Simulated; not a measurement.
# antiCdI2-structured Rb2Te

Level of theory: DFT, PBE, scalar-relativistic, no spin polarisation; plane waves to 420 eV with PAW datasets, Γ-centred 8×8×6 mesh, 0.05 eV Gaussian smearing; PAW files: the program's generated set soft_2.

```xyz
3
Lattice="5.7147 0.0000 0.0000 -2.8573 4.9490 0.0000 0.0000 0.0000 6.1015" Properties=species:S:1:pos:R:3 pbc="T T T"
Rb    0.0000    3.2994    1.4433
Rb    2.8573    1.6497    4.6582
Te    0.0000    0.0000    0.0000
```

The start was a prototype's sites filled with these elements, not a measured cell.

Cell and atoms are those of this level's equilibrium.

Elastic constants come from the stress of slightly strained cells with relaxed atoms, in GPa, Voigt order xx, yy, zz, yz, xz, xy in the Cartesian frame of the vectors above.

```
17.7  4.4 -0.2 -2.6  0.0  0.0
 4.4 17.7 -0.2  2.6  0.0  0.0
-0.2 -0.2  1.1  0.0  0.0  0.0
-2.6  2.6  0.0 -0.1  0.0  0.0
 0.0  0.0  0.0  0.0 -0.1 -2.6
 0.0  0.0  0.0  0.0 -2.6  6.6
```

Q: Is the crystal mechanically stable, and what are its polycrystalline moduli?

A: Unstable: the tensor has an eigenvalue of -1.1 GPa, so some strain lowers the energy and averaged moduli mean nothing. This holds for the static lattice at 0 K; thermal motion can hold such a phase at higher temperature.

It ran for 3.2 min on 2 threads of AMD EPYC 7R43 64-Core Processor (Zen 3), on a shared host, peak memory 0.76 GiB.

 Scalar-relativistic only: spin–orbit splittings of the heavy atoms' levels are missing.
